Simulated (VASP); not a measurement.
Runs of VASP 6.6.1 on ZrS2. The structure is hexagonal, space group P-6m2 (No. 187). The conventional cell has a = 4.275 Å, b = 4.275 Å, c = 3.609 Å, α = 90.00°, β = 90.00°, γ = 120.00°. Zr (site symmetry -6m2) has 3 S at 2.47 Å as nearest neighbours. S (site symmetry -6m2) is surrounded by 3 Zr at 2.47 Å. S (site symmetry -6m2) has 6 S at 3.06 Å and 6 Zr at 3.06 Å as nearest neighbours. The cell was built by a generator and needn't be a form met in nature.

```tsv
screening parameter	gap on the mesh (eV)	pressure (GPa)
0.3	0.41	-2.0
0.15	0.67	-2.4
0.1	(a)	(b)
0.6	0.19	(c)
0.4	0.31	-1.8
0.2	0.56	-2.3
```

Alike in all rows: task single point; level HSE(alpha, omega); potentials or basis VASP PAW PBE potentials, release 64 (Zr_sv, S); no spin polarisation; cell as given; k mesh 4 × 4 × 4; cutoff (eV) 520; smearing fermi-dirac 0.05 eV; the mesh is coarse, so values aren't converged.

Task: Fill in the values left out.

Result: (a) 0.82; (b) -2.6; (c) -1.2.

Caveats: all runs use coarse meshes; the PAW data sets were made with another functional, which shifts forces and pressure a little.

A k mesh can miss the band edges, and the runs leave out spin-orbit coupling on Zr.

Time and hardware: 6 timed runs behind this (HSE(alpha single point; inputs of 3 atoms) took 6.8 to 9.4 min of wall time each (median 8.1 min), on one MPI rank of AMD EPYC 9R45 (Zen 5). Launch command: `mpirun -np 1 vasp_std > vasp.out`. The hosts were shared, so the times are rough.
